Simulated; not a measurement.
## Energy ranking of Ta₅Br₃ structures

Method: DFT PBE, scalar-relativistic, plane waves, PAW. All cells share a 420 eV cutoff and Γ-centred k meshes spaced at most about 0.3 Å⁻¹ (about 0.25 or finer for metals, 2π included). No spin polarisation.

Formation energies are uncorrected and refer to the elements' standard structures at the same level. The references include crystalline Br.

These are static total energies at zero pressure. The comparison covers the computed candidates alone. These runs have no spin–orbit coupling, which can matter for Ta. The reference form of Br is held partly by dispersion forces, which this level lacks.

Invented guesses were relaxed alike, and ends that match in structure were merged. ΔE counts from the first row. Coordination counts Br atoms around Ta (those within 1.25 times the shortest such distance or 1.15 times the sum of covalent radii, 1.27 where that leaves under three; a plus sign parts nearer from farther groups; the shortest distance is added where it exceeds 1.18 times the sum of covalent radii; a slash parts the counts of unlike sites). The ends were matched against large subsets of the Crystallography Open Database and the Materials Project, so a missing match doesn't prove that a structure is unreported.

| # | reached from | type and space group | atoms | Å³/atom | coordination | ΔE (meV/atom) | gap on mesh (eV) | in databases |
| --- | --- | --- | --- | --- | --- | --- | --- | --- |
| 1 | a cell proposed by chemical analogy | P-3m1 (No. 164) | 16 | 23.2 | Ta 3/3 from 4.4 Å/6+6 from 4.4 Å | 0 | 0.00 | no match |
| 2 | a cell proposed by chemical analogy, changed on relaxing | P4/mmm (No. 123) | 8 | 23.8 | Ta 2+2/8 from 4.1 Å | 655 | 0.00 | no match |
| 3 | Ti3Al5 type (Pmmm) | Pmmm (No. 47) | 8 | 19.4 | Ta 4/4+2 | 742 | 0.00 | no match |

The lowest: Space group P-3m1 (No. 164), trigonal, a = 3.309 Å, c = 39.206 Å. Ta on its first site is surrounded by 3 Br at 2.71 Å, 3 Ta at 2.81 Å and 6 Ta at 3.31 Å; Ta on its second site has 3 Br at 2.71 Å, 3 Ta at 2.81 Å and 6 Ta at 3.31 Å; around Ta on its third site lie 6 Ta at 2.81 Å and 6 Ta at 3.31 Å; Ta on its fourth site is surrounded by 3 Br at 2.72 Å, 3 Ta at 2.79 Å and 6 Ta at 3.31 Å; around Br on its first site lie 3 Ta at 2.71 Å and 6 Br at 3.31 Å; 3 more sites not described. Its energy over the elements is −0.15 eV/atom. Whether it is stable depends on the other phases of the system, which aren't compared here. An observed structure of this formula, if there is one, may be missing.

```cif
data_structure
_symmetry_space_group_name_H-M 'P 1'
_symmetry_Int_Tables_number 1
_cell_length_a 3.3089
_cell_length_b 3.3089
_cell_length_c 39.2058
_cell_angle_alpha 90.000
_cell_angle_beta 90.000
_cell_angle_gamma 120.000
_cell_volume 371.75
loop_
_atom_site_label
_atom_site_type_symbol
_atom_site_fract_x
_atom_site_fract_y
_atom_site_fract_z
_atom_site_occupancy
Ta1 Ta 0.00000 0.00000 0.39482 1
Ta2 Ta 0.33333 0.66667 0.28941 1
Ta3 Ta 0.66667 0.33333 0.34212 1
Ta4 Ta 0.00000 0.00000 0.60518 1
Ta5 Ta 0.66667 0.33333 0.71059 1
Ta6 Ta 0.33333 0.66667 0.65788 1
Ta7 Ta 0.00000 0.00000 0.92021 1
Ta8 Ta 0.66667 0.33333 0.97209 1
Ta9 Ta 0.00000 0.00000 0.07979 1
Ta10 Ta 0.33333 0.66667 0.02791 1
Br1 Br 0.33333 0.66667 0.44379 1
Br2 Br 0.00000 0.00000 0.24044 1
Br3 Br 0.66667 0.33333 0.55621 1
Br4 Br 0.00000 0.00000 0.75957 1
Br5 Br 0.33333 0.66667 0.87093 1
Br6 Br 0.66667 0.33333 0.12907 1
```

The second: Space group P4/mmm (No. 123), tetragonal, a = 7.492 Å, c = 3.386 Å. Ta on a site of symmetry m2m is surrounded by 2 Ta at 2.69 Å, 2 Br at 2.71 Å, 2 Ta at 2.95 Å, 2 Ta at 3.39 Å and 2 Br at 3.63 Å; Ta on a site of symmetry 4/mmm is surrounded by 8 Ta at 2.69 Å; around Br on a site of symmetry 4/mmm lie 2 Br at 3.39 Å and 8 Ta at 3.63 Å; Br on a site of symmetry mmm is surrounded by 4 Ta at 2.71 Å. Counting Br atoms around Ta, the first has Ta 3/3 from 4.4 Å/6+6 from 4.4 Å and the second has Ta 2+2/8 from 4.1 Å. Cells relaxed within their symmetry can be saddle points. Some types were kept out of the candidates beforehand, so the set may lack a known form.
